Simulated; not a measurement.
A set of 12 reactions (substitution), with CCSD(T)/CBS values in kJ/mol:

| reaction | ΔE |
| --- | --- |
| `C[Si](F)(Cl)I` + `[OH][Nb]([OH])([OH])([Cl])[Cl]` → `C[O][Nb]([OH])([OH])([Cl])[Cl]` + `F[SiH](Cl)I` | 80.8 |
| `CCCCCCCCC` + `C=C(N)O` → `C=C(O)NC` + `CCCCCCCC` | 21.9 |
| `CCCCCCCCC` + NH₃ → `CCCN` + `CCCCCC` | 37.1 |
| `C[SiH2]C[SiH2]F` + `O[SiH2]S` → `CS[SiH2]O` + `F[SiH2]C[SiH3]` | 57.5 |
| `OCCCCCO` + `C#CS` → `C#CSCO` + `CCCCO` | -7.1 |
| `NCC(F)(F)F` + H–F → `NCF` + `FC(F)F` | 34.8 |
| `C=CC[SiH2]Cl` + H₂Te → `C=CC[TeH]` + `[SiH3]Cl` | 34.9 |
| `CCCCCCCCC` + HBr → `CCCCCCCBr` + `CC` | 2.6 |
| `CCCCCCCCC` + HCl → `CCCCl` + `CCCCCC` | 16.6 |
| `CCCCCCCCC` + HI → `CCI` + `CCCCCCC` | -7.0 |
| `OCCCCCO` + `N[SiH3]` → `OCCN[SiH3]` + `CCCO` | 25.8 |
| `CCCCCCCCC` + `CC(C)N` → `CCCCNC(C)C` + `CCCCC` | 31.1 |

Program: an electronic-structure code. Geometries: PBE0-D4/def2-TZVP. ΔE: electronic, gas phase. CCSD(T)/CBS is the MP2 limit (def2-TZVPP, def2-QZVPP) plus CCSD(T) − MP2 in def2-TZVPP, frozen cores. This one scheme is used for every species. Functionals use def2-TZVPP. B3LYP here is the variant with VWN-RPA as its local correlation; programs differ in this. Elements past krypton have def2 core potentials. For Br, I, Nb, Te outer-core shells are correlated without core-valence functions, which leaves a few kJ/mol of doubt a bond. Scalar relativity is left out up to krypton. Each species was taken in one conformer, which may not be the lowest.

(1) Give the mean, mean absolute and largest difference (level minus CCSD(T)/CBS, kJ/mol) for: PBE-D4, PBE0-D4, B3LYP-D4, ωB97X-V, B2PLYP, PBE, r2SCAN, B3LYP, HF/def2-TZVPP, MP2/def2-TZVPP, SCS-MP2/def2-TZVPP, CCSD(T)/def2-TZVPP, HF/def2-QZVPP, SCS-MP2/def2-QZVPP. (An estimate is asked.)

The largest T1 diagnostic in the set is 0.021, for `C[O][Nb]([OH])([OH])([Cl])[Cl]` (customary mark 0.02).

CCSD(T)/CBS is a level of theory with its own doubt, and the functionals carry their triple-zeta basis error, so these figures describe this set and don't rank the functionals.

Results:

(1) Computed: 
| level | mean | mean absolute | largest |
| --- | --- | --- | --- |
| PBE-D4 | -5.6 | 6.2 | -17.6 |
| PBE0-D4 | -2.1 | 4.4 | -10.8 |
| B3LYP-D4 | -5.8 | 6.3 | -18.9 |
| ωB97X-V | -1.5 | 4.4 | -12.9 |
| B2PLYP | -6.6 | 6.9 | -17.9 |
| PBE | -8.9 | 9.4 | -22.5 |
| r2SCAN | -4.5 | 6.2 | -15.0 |
| B3LYP | -10.5 | 10.8 | -26.6 |
| HF/def2-TZVPP | -7.9 | 9.1 | -24.7 |
| MP2/def2-TZVPP | 0.5 | 1.6 | 2.9 |
| SCS-MP2/def2-TZVPP | -2.6 | 2.7 | -8.6 |
| CCSD(T)/def2-TZVPP | 0.1 | 2.9 | 6.8 |
| HF/def2-QZVPP | -7.8 | 8.9 | -24.4 |
| SCS-MP2/def2-QZVPP | -2.5 | 2.5 | -5.2 |

Wall times of runs on species here (2 to 29 atoms): PBE-D4/def2-TZVPP single point (41 runs), 0.2 to 15 s each on 2 to 6 threads, plus one NVIDIA H100 GPU for 9 of the runs; wB97X-V/def2-TZVPP single point (41 runs), 0.4 to 19 s each on 2 to 6 threads, plus one NVIDIA H100 GPU for 9 of the runs; PBE0-D4/def2-TZVP relaxation (41 runs), 0.65 to 58 s each on 2 to 6 threads, plus one NVIDIA H100 GPU for 9 of the runs; PBE0-D4/def2-TZVP vibrational analysis (31 runs), 1.2 s to 3.7 min each on 2 to 4 threads. They ran on various AMD EPYC, Arm Neoverse and Intel Xeon processors (where recorded). Some hosts and some GPUs were shared with other jobs. The program was a development build.
